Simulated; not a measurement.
**LaHg2 (AlB2-type structure)**

Level of theory: DFT, PBEsol, scalar-relativistic, no spin polarisation; plane waves to 420 eV with PAW datasets, Γ-centred 8×8×8 mesh, 0.05 eV Gaussian smearing. The datasets are the program's generated set soft_2.

```
CELL_PARAMETERS angstrom
5.00309 0.00000 0.00000
-2.50154 4.33280 0.00000
0.00000 0.00000 3.47515
ATOMIC_POSITIONS crystal
La 0.00000 0.00000 0.00000
Hg 0.33333 0.66667 0.50000
Hg 0.66667 0.33333 0.50000
```

The start was a prototype's sites filled with these elements; the Crystallography Open Database holds the compound in this structure.

The cell is relaxed to zero pressure at this level.

The cell has space group P6/mmm (read at 0.01 Å). In it the stress is 0.00, 0.00, 0.00, 0.00, 0.00, 0.00 GPa and the largest force component 0.000 eV/Å. Each change below starts from this cell, without further relaxation. Stress is in GPa, positive in compression, in the order xx, yy, zz, yz, xz, xy; energies are counted from the cell above and are free energies with the smearing's entropy, which match forces and stress in a metal.

Problem. What happens when atom 1 (La) is moved by 0.05 Å along y?

Solution. The energy changes by 4.9 meV per cell, and the force on it along the shift is -0.193 eV/Å (−F/u = 3.87 eV/Å²). Stress: 0.03, 0.04, 0.07, 0.00, 0.00, 0.00.
| atom | Fx (eV/Å) | Fy | Fz |
| --- | --- | --- | --- |
| La1 | 0.000 | -0.193 | 0.000 |
| Hg2 | 0.000 | 0.101 | 0.000 |
| Hg3 | 0.000 | 0.092 | 0.000 |
In a harmonic crystal the energy would rise by −½F·u = ½ × 3.87 × 0.05² eV = 4.8 meV, which matches.

Problem. What stress follows from an engineering strain of -1 % in zz, atoms carried along?

Solution. 0.38, 0.38, 0.73, 0.00, 0.00, 0.00 GPa; the energy changes by 1.7 meV per cell.
The change of the stress over the strain gives a clamped-atom stiffness of about 73 GPa for this component, a secant value that lies under the elastic constant in tension and over it in compression, by several per cent for each per cent of strain.
In a harmonic crystal the energy would rise by V(½Cε² − σ₀ε), with σ₀ the stress of the unstrained cell, = 1.7 meV, which matches.

No spin–orbit coupling, a notable omission for heavy elements.

Run times: 3 timed runs behind this (PBEsol single point; inputs of 3 atoms) took 3.2 to 16 s of wall time each, on 4 threads of Arm Neoverse N1. Launch command: `dft run input.yaml --threads 4 --pin off --max-ram 4096MiB --backend cpu --events-out ev --progress --plain --runs-dir out`. The hosts were shared, and the program was a development build.
